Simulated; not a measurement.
Method: DFT PBE, scalar-relativistic, plane waves, PAW. Settings: cutoff 420 eV, Γ-centred meshes spaced at most about 0.3 Å⁻¹, and about 0.25 Å⁻¹ or finer for metals (2π included), Gaussian smearing. No spin polarisation.

All energies are static (0 K, no zero-point motion).

Compare these two cells of Sb3Pt, each relaxed at this level.

A.

```cif
data_structure
_symmetry_space_group_name_H-M 'Pm-3m'
_symmetry_Int_Tables_number 221
_cell_length_a 4.5551
_cell_length_b 4.5551
_cell_length_c 4.5551
_cell_angle_alpha 90.000
_cell_angle_beta 90.000
_cell_angle_gamma 90.000
_cell_volume 94.51
loop_
_atom_site_label
_atom_site_type_symbol
_atom_site_symmetry_multiplicity
_atom_site_Wyckoff_symbol
_atom_site_fract_x
_atom_site_fract_y
_atom_site_fract_z
_atom_site_occupancy
Sb1 Sb 3 c 0.00000 0.50000 0.50000 1
Pt1 Pt 1 a 0.00000 0.00000 0.00000 1
```

B.

```cif
data_structure
_symmetry_space_group_name_H-M 'P6_3/mmc'
_symmetry_Int_Tables_number 194
_cell_length_a 5.0498
_cell_length_b 5.0498
_cell_length_c 9.1517
_cell_angle_alpha 90.000
_cell_angle_beta 90.000
_cell_angle_gamma 120.000
_cell_volume 202.11
loop_
_atom_site_label
_atom_site_type_symbol
_atom_site_symmetry_multiplicity
_atom_site_Wyckoff_symbol
_atom_site_fract_x
_atom_site_fract_y
_atom_site_fract_z
_atom_site_occupancy
Sb1 Sb 2 b 0.00000 0.00000 0.25000 1
Sb2 Sb 4 f 0.33333 0.66667 0.55413 1
Pt1 Pt 2 c 0.33333 0.66667 0.25000 1
```

Question: Which is lower in energy, and by how much?

Answer: B is lower, by 62 meV/atom. A has the Cu3Au (L1_2) type, space group Pm-3m (No. 221), 23.6 Å³/atom and no gap on its mesh; B has space group P6_3/mmc (No. 194), 25.3 Å³/atom and no gap. Counting Sb atoms around Pt (those within 1.25 times the shortest such distance or 1.15 times the sum of covalent radii; a plus sign parts nearer from farther groups), A has Pt 12 and B has Pt 5+6. The lower one is the more open, so pressure narrows the difference. Even the lower one lies +0.19 eV/atom against the reference forms of the elements (uncorrected), so neither is stable at this level. Both come from invented guesses. The lowest form computed isn't among them: it has space group P6_3/mmc (No. 194), 26.2 Å³/atom and lies 240 meV/atom below the best shown.

These runs have no spin–orbit coupling, which can matter for Pt and Sb. Cells relaxed within their symmetry can be saddle points. Some candidate types were left out of the draw beforehand, so a known form may be missing.
